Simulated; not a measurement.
# Ca2ZrN2 under compression: one row to predict

The cell was found from a proposed guess, not taken from experiment.

Theory: DFT PBE, scalar-relativistic, plane waves, PAW. Settings of the last relaxation (5-atom cell): 420 eV, 12×12×4 k points, Gaussian smearing of 0.10 eV, no spin polarisation.

```
CELL_PARAMETERS angstrom
3.36451 0.00000 0.00000
-1.68225 2.91375 0.00000
0.00000 0.00000 8.89607
ATOMIC_POSITIONS crystal
Ca 0.33333 0.66667 0.30329
Ca 0.66667 0.33333 0.69671
Zr 0.00000 0.00000 0.00000
N 0.66667 0.33333 0.14059
N 0.33333 0.66667 0.85941
```

The cell was set to several volumes, with shape and atoms relaxed at each where symmetry leaves them free. Pressure is positive in compression, and energies count from the lowest row. No row has a gap on its mesh.

```tsv
row	V (Å³/atom)	P (GPa)	ΔE (meV/atom)
1	15.349	13.61	78.8
2	15.872	?	?
3	16.396	5.66	17.2
4	16.919	2.58	4.0
5	17.442	-0.01	0.0
6	17.965	-2.12	3.7
7	18.489	-3.79	13.6
8	19.186	-5.35	33.9
```

Problem. Find B = −V·ΔP/ΔV from rows 4 and 6 and from rows 1 and 3, and from the two its slope B′ and its value B0 at zero pressure.

Solution. Rows 4 and 6 give −(16.919 + 17.965)/2 × (-2.12 − (2.58))/(17.965 − 16.919) = 78.4 GPa at a mean pressure of 0.23 GPa. Rows 1 and 3 give −(15.349 + 16.396)/2 × (5.66 − (13.61))/(16.396 − 15.349) = 120.5 GPa at a mean pressure of 9.63 GPa. So B′ = (120.5 − 78.4)/(9.63 − (0.23)) = 4.48 and B0 = 78.4 − 4.48 × (0.23) = 77.4 GPa. A third-order Birch–Murnaghan fit to all the energies gives B0 = 76.3 GPa and B′ = 5.5.

Problem. Estimate the pressure and energy of row 2.

Solution. From row 5, V0 = 17.442 × (1 + (-0.01)/77.4) = 17.440 Å³/atom. Murnaghan's form P = (B0/B′)·[(V0/V)^B′ − 1] gives (77.4/4.48) × [(17.440/15.872)^4.48 − 1] = 9.07 GPa; the computed pressure is 9.32 GPa, so the estimate is off by -0.25 GPa. The work of compression from row 3, with the mean of the two pressures, gives ΔE = 17.2 + (9.07 + 5.66)/2 × (16.396 − 15.872)/160.2 × 1000 = 41.3 meV/atom (1 eV/Å³ = 160.2 GPa); the computed value is 41.5 meV/atom.

All volumes keep the k mesh of the relaxed cell. A later test with randomly moved atoms came back to the same energy, though modes that don't fit the test's cell weren't probed.

Wall times with 5 atoms in the input, where recorded: PBE cell relaxation (2 runs), 23 to 79 s each; PBE fixed-volume relaxation (7 runs), 80 s to 1.8 min each. They ran on one thread of Intel Xeon at 2.5 GHz (Skylake/Cascade Lake). Launch command: `dft run input.yaml --threads 1 --pin off --max-ram 2560MiB --backend cpu --events-out ev --progress --plain --runs-dir out`. The times give a sense of scale, and aren't a controlled comparison. The hosts were shared, so the times are rough. The program was a development build.
